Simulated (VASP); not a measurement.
# MgSe (Imm2) in VASP: a series of runs, part 2 of 2

VASP 6.6.1. Earlier steps stand in the parts before.

### 5 The runs side by side

| level | spin | further INCAR settings | gap on the mesh (eV) | pressure (GPa) | largest force (eV/Å) |
| --- | --- | --- | --- | --- | --- |
| PBEsol | off | ALGO = Fast; EDIFF = 1e-07 | 2.53 | 0.2 | 0.01 |
| PBEsol | non-collinear, zero start, SOC | ALGO = Fast; EDIFF = 1e-07 | - | 0.2 | 0.01 |
| r2SCAN | off | ALGO = Normal; EDIFF = 1e-07 | 3.35 | 0.2 | 0.01 |

Alike in all rows: task band structure; potentials or basis VASP PAW PBE potentials, release 64 (Mg, Se); cell as given; k mesh 7 × 5 × 7; cutoff (eV) 520; smearing gaussian 0.02 eV.

Caveats: the PAW data sets were made with another functional, which shifts forces and pressure a little.

Absolute energies hang on the potentials; compare differences alone.

The r2SCAN band structure behind this (4 atoms in its input) took 9.2 min of wall time on one MPI rank of AMD EPYC 7R13 (Zen 3). Command: `mpirun -np 1 vasp_std > vasp.out`. The host was shared with other jobs, which can slow a run.
